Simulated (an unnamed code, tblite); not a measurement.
## A script for Ge2PbSe3 (GFN2-xTB)

These are simulated results from tblite 0.8.0, not measurements. The cell was built from a prototype and was relaxed with r2SCAN in plane waves (unnamed code). It may be hypothetical. All runs are without spin polarisation.

It is tetragonal, I4/mmm (No. 139); conventional cell a = 4.139 Å, c = 17.551 Å, 25.06 Å³ an atom. Ge has 6 Se at 2.66–3.03 Å; Se has 5 Ge at 2.66–2.93 Å and 1 Pb at 3.08 Å; Se has 4 Pb at 2.93 Å and 2 Ge at 3.03 Å; Pb has 6 Se at 2.93–3.08 Å.

tblite solves periodic systems at the zone centre alone, so the script builds a cluster of 2×2×1 conventional cells (48 atoms), which folds in a coarse mesh of k points.

The script, run.py:

```python
import json
from ase import Atoms
from ase.build import make_supercell
from ase.units import Bohr, GPa, Hartree
from tblite.interface import Calculator

atoms = Atoms(['Ge', 'Se', 'Ge', 'Se', 'Pb', 'Se'],
              cell=[[-2.06974638, 2.06974638, 8.77557169], [2.06974638, -2.06974638, 8.77557169], [2.06974638, 2.06974638, -8.77557169]],
              scaled_positions=[[0.827307311, 0.827307311, 0.0], [0.675683782, 0.675683782, 0.0], [0.172692689, 0.172692689, 0.0], [0.0, 0.0, 0.0], [0.5, 0.5, 0.0], [0.324316218, 0.324316218, 0.0]],
              pbc=True)
cluster = make_supercell(atoms, [[0, 2, 2], [2, 0, 2], [1, 1, 0]])
calc = Calculator('GFN2-xTB', cluster.numbers, cluster.positions / Bohr, lattice=cluster.cell[:] / Bohr, periodic=cluster.pbc)
calc.set('temperature', 0.02 / Hartree)
calc.set('max-iter', 150)
res = calc.singlepoint()
levels = res.get('orbital-energies') * Hartree
nv = round(res.get('orbital-occupations').sum() / 2)
cells = len(cluster) // len(atoms)
out = {'energy_per_cell': res.get('energy') * Hartree / cells, 'homo': levels[nv - 1], 'lumo': levels[nv],
       'stress': (-res.get('virial') * Hartree / cluster.get_volume() / GPa).tolist(), 'charges': res.get('charges')[:len(atoms)].tolist(), 'electrons': 2 * nv / cells}
json.dump(out, open('results.json', 'w'))
for key, value in out.items():
    print(key, value)
```

Command: `python run.py`.

The log:

```
------------------------------------------------------------
  cycle        total energy    energy error   density error
------------------------------------------------------------
      1     -125.6865687408  -1.2583008E+02   3.6896931E-01
      2     -96.88279946737   2.8803769E+01   6.0913333E-01
      3     -122.1914909148  -2.5308691E+01   3.7618880E-01
      4     -124.6994620394  -2.5079711E+00   2.6674000E-01
      5     -127.3112495919  -2.6117876E+00   1.1394071E-01
      6     -127.7146062854  -4.0335669E-01   9.5991874E-02
      7     -126.9361555744   7.7845071E-01   1.5722430E-01
      8     -127.6451754085  -7.0901983E-01   4.7498428E-02
      9     -127.7528357787  -1.0766037E-01   2.7097155E-02
     10     -127.7951603533  -4.2324575E-02   1.8666317E-02
     11     -127.7926882998   2.4720535E-03   1.6489942E-02
     12     -127.7889259998   3.7623000E-03   1.2875327E-02
     13     -127.7930139558  -4.0879560E-03   7.2044707E-03
     14     -127.7955882799  -2.5743241E-03   4.3547321E-03
     15     -127.7960379498  -4.4966983E-04   2.5039893E-03
     16     -127.7961099064  -7.1956662E-05   1.2575402E-03
     17     -127.7960436892   6.6217220E-05   1.6969053E-03
     18     -127.7961529563  -1.0926708E-04   7.3934274E-04
     19     -127.7961643635  -1.1407220E-05   5.6476406E-04
     20     -127.7961840706  -1.9707117E-05   2.4396037E-04
     21     -127.7961841097  -3.9091077E-08   1.3726307E-04
     22     -127.7961842337  -1.2400700E-07   8.1815179E-05
     23     -127.7961842515  -1.7752001E-08   2.1132994E-05
     24     -127.7961842548  -3.3452920E-09   1.6581079E-05
------------------------------------------------------------

energy_per_cell -434.6889127749284
homo -8.830321593291105
lumo -7.354498669499763
stress [[9.520109212657486, 9.268474798136956e-07, 1.6814007755578824e-06], [9.268474798112956e-07, 9.520109212657138, 1.6814007716277605e-06], [1.6814007755746353e-06, 1.6814007716033382e-06, -2.9480521727514035]]
charges [0.4377272384768227, -0.4115732298496303, 0.4377523404436211, -0.6721323967389456, 0.6197481847033843, -0.41156437399192025]
electrons 30.0
```

The cycle table is in hartree for the whole cluster, and the lines after it are in eV (the energy for one cell). The printed stress is in GPa and positive in compression, and the pressure is its mean diagonal.

GFN2-xTB gives a gap of 1.48 eV. On the same cell, plane-wave PBE (unnamed code, 8×8×8 k points and the special points) gives a gap of 0.10 eV and r2SCAN a gap of 0.30 eV; on shared hosts these took about 30 and 53 core-seconds on the 6-atom cell. Spin-orbit coupling, left out in all these runs, can cut or reorder the gap by tenths of an eV, up to about 1 eV with Pb or Bi. xTB was fitted to molecules, so gaps, charges and pressures of solids can be far off, and the gap also depends on the size of the cluster.

The same script was run on cells scaled at fixed shape and fractional coordinates:

| volume (Å³/atom) | energy (meV/atom) | pressure (GPa, positive in compression) | gap (eV) |
| --- | --- | --- | --- |
| 22.05 | 196.7 | 14.07 | 1.17 |
| 23.56 | 78.0 | 11.96 | 1.33 |
| 25.06 | 0.0 | 5.36 | 1.48 |
| 26.57 | -38.1 | 3.34 | 1.59 |
| 28.07 | -55.8 | 0.04 | 1.68 |

The minimum lies beyond the largest of these volumes.

xTB was fitted mostly to molecules, and a small cluster samples few k points, so gaps, pressures and kinks along a curve can be far from a solid's.

Spin-orbit coupling is left out; in compounds of Pb, Bi, Tl or Hg it can lower a gap by up to about 1 eV, split its edges or invert the bands.
